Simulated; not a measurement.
Zr7B, before and after

The cell of Zr7B is invented: random cell by space group and Wyckoff sites (R32, No. 155). The dimensions are guesses.

start.cif

```cif
data_structure
_symmetry_space_group_name_H-M 'R32:H'
_symmetry_Int_Tables_number 155
_cell_length_a 6.8834
_cell_length_b 6.8834
_cell_length_c 9.3494
_cell_angle_alpha 90.000
_cell_angle_beta 90.000
_cell_angle_gamma 120.000
_cell_volume 383.64
loop_
_atom_site_label
_atom_site_type_symbol
_atom_site_symmetry_multiplicity
_atom_site_Wyckoff_symbol
_atom_site_fract_x
_atom_site_fract_y
_atom_site_fract_z
_atom_site_occupancy
Zr1 Zr 18 f 0.21438 0.78024 0.95550 1
Zr2 Zr 3 a 0.00000 0.00000 0.00000 1
B1 B 3 b 0.33333 0.66667 0.16667 1
```

These are results of DFT PBE, scalar-relativistic, plane waves, PAW, not measurements. Cutoff 420 eV, Gaussian smearing, Γ-centred meshes. Cell and atoms relax first on a coarse mesh, the cell is then made exact in the group found at 0.06 to 0.08 Å, and last on a converged mesh; the steps can't lower the symmetry of their start. No spin polarisation.

end.cif

```cif
data_structure
_symmetry_space_group_name_H-M 'R-3m:H'
_symmetry_Int_Tables_number 166
_cell_length_a 8.8830
_cell_length_b 8.8830
_cell_length_c 7.8400
_cell_angle_alpha 90.000
_cell_angle_beta 90.000
_cell_angle_gamma 120.000
_cell_volume 535.75
loop_
_atom_site_label
_atom_site_type_symbol
_atom_site_symmetry_multiplicity
_atom_site_Wyckoff_symbol
_atom_site_fract_x
_atom_site_fract_y
_atom_site_fract_z
_atom_site_occupancy
Zr1 Zr 18 h 0.87359 0.12641 0.34191 1
Zr2 Zr 3 a 0.00000 0.00000 0.00000 1
B1 B 3 b 0.00000 0.00000 0.50000 1
```

The symmetry goes from R32 (No. 155) to R-3m (No. 166). The volume per atom grows by 39.6 %, from 16.0 to 22.3 Å³. The shortest distance goes from 2.40 Å (Zr–Zr) to 2.31 Å (Zr–B).

```json
{
  "Volume per atom": "22.32 Å³",
  "Density": "6.04 g/cm³",
  "Energy over the elements": "+0.06 eV/atom",
  "Gap on the 6×6×6 mesh of the 8-atom cell": "0 eV (a metal)"
}
```

Formation energies are uncorrected and refer to the elements' standard structures at the same level. A positive value: parting into the elements would lower its energy.

The last run used Gaussian smearing of 0.10 eV. A structure relaxed within its symmetry needn't be a true minimum. Another cell of the same search, in P-3m1, lies 115 meV/atom lower, so this cell isn't the stable form at this level.

Wall time of the runs with 8 atoms in the input, where recorded: PBE single point, 27 s; PBE cell relaxation (3 runs), 72 s to 3.1 min each. They ran on one thread of Intel Xeon at 2.7 GHz. Launch command: `dft run input.yaml --threads 1 --pin off --max-ram 2560MiB --backend cpu --events-out ev --progress --plain --runs-dir out`. Each time covers all that its run computed. The hosts were shared, and the program was a development build.
